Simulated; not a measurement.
**5 guesses for Lu2Se3 and where they end**

Computed with DFT PBE, scalar-relativistic, plane waves, PAW. All cells share a 420 eV cutoff and Γ-centred k meshes spaced at most about 0.3 Å⁻¹ (about 0.25 or finer for metals, 2π included). No spin polarisation in the final relaxations.

Each guess was relaxed in cell and atoms at zero pressure, within the symmetry of its start. All energies are static (0 K, no zero-point motion). Coordination counts Se atoms around Lu (those within 1.25 times the shortest such distance or 1.15 times the sum of covalent radii; a plus sign parts nearer from farther groups; the shortest distance is added where it is long for a bond; a slash parts the counts of unlike sites).

```tsv
guess	made from	start group	V start (Å³/atom)	end group	V end (Å³/atom)	coordination at the end	gap on mesh (eV)	E over the lowest end (meV/atom)
1	La2O3 type	P321	24.2	?	?	?	?	?
2	random cell	Pm-3m	29.3	Pm-3m	28.9	Lu 6/12 from 3.7 Å	0	858
3	Li3Ga2 type	R-3m	28.5	R-3m	31.1	Lu 3+3	1.91	0
4	random cell	P-3m1	29.4	P6/mmm	34.4	Lu 6	0	133
5	random cell	P-6m2	31.5	P-6m2	39.9	Lu 4	1.73	327
```

Guess 1 as it starts:

```cif
data_structure
_symmetry_space_group_name_H-M 'P321'
_symmetry_Int_Tables_number 150
_cell_length_a 4.4775
_cell_length_b 4.4775
_cell_length_c 6.9727
_cell_angle_alpha 90.000
_cell_angle_beta 90.000
_cell_angle_gamma 120.000
_cell_volume 121.06
loop_
_atom_site_label
_atom_site_type_symbol
_atom_site_symmetry_multiplicity
_atom_site_Wyckoff_symbol
_atom_site_fract_x
_atom_site_fract_y
_atom_site_fract_z
_atom_site_occupancy
Lu1 Lu 2 d 0.33333 0.66667 0.25000 1
Se1 Se 3 e 0.25000 0.25000 0.00000 1
```

Problem. Predict the end of this guess and its energy over the lowest end.

Solution. It ends in space group P-62m (No. 189), with a = 6.962 Å, c = 3.627 Å, 30.5 Å³/atom and a gap of 1.23 eV. It lies 99 meV/atom over the lowest end, above guess 3 and below guess 4. Counting Se atoms around Lu, this end has Lu 6 and the lowest (guess 3) has Lu 3+3.

```cif
data_structure
_symmetry_space_group_name_H-M 'P-62m'
_symmetry_Int_Tables_number 189
_cell_length_a 6.9620
_cell_length_b 6.9620
_cell_length_c 3.6272
_cell_angle_alpha 90.000
_cell_angle_beta 90.000
_cell_angle_gamma 120.000
_cell_volume 152.26
loop_
_atom_site_label
_atom_site_type_symbol
_atom_site_symmetry_multiplicity
_atom_site_Wyckoff_symbol
_atom_site_fract_x
_atom_site_fract_y
_atom_site_fract_z
_atom_site_occupancy
Lu1 Lu 2 d 0.33333 0.66667 0.50000 1
Se1 Se 3 f 0.38477 0.38477 0.00000 1
```

The zero of energy is the elements' standard structures at the same level; no fitted shifts are applied.

Problem. Is the lowest end bound against the elements?

Solution. Yes: its formation energy is −1.742 eV/atom. A negative formation energy is needed for stability but isn't enough: competing phases decide.

Weakly bound directions are ill-defined at this level, which has no dispersion term (R-3m, P-6m2), and this can change margins and order among such cells. Kohn–Sham gaps at this level usually fall short of measured ones. The zero gap of P6/mmm, Pm-3m may come from the functional, which often closes small gaps. The reference form of Se is held partly by dispersion forces, which this level lacks. Cells relaxed within their symmetry can be saddle points. A lower structure may well exist outside this small set. Some candidate types were left out of the draw beforehand, so a known form may be missing.

Timing: 5 of the runs behind this (PBE cell relaxation; inputs of 5 atoms) needed 69 s to 10 min of wall time each (median 2.7 min), on one thread of Intel Xeon Platinum 8375C (Ice Lake). Launch command: `dft run input.yaml --threads 1 --pin off --max-ram 2560MiB --backend cpu --events-out ev --progress --plain --runs-dir out`. The hosts were shared, and the program was a development build.
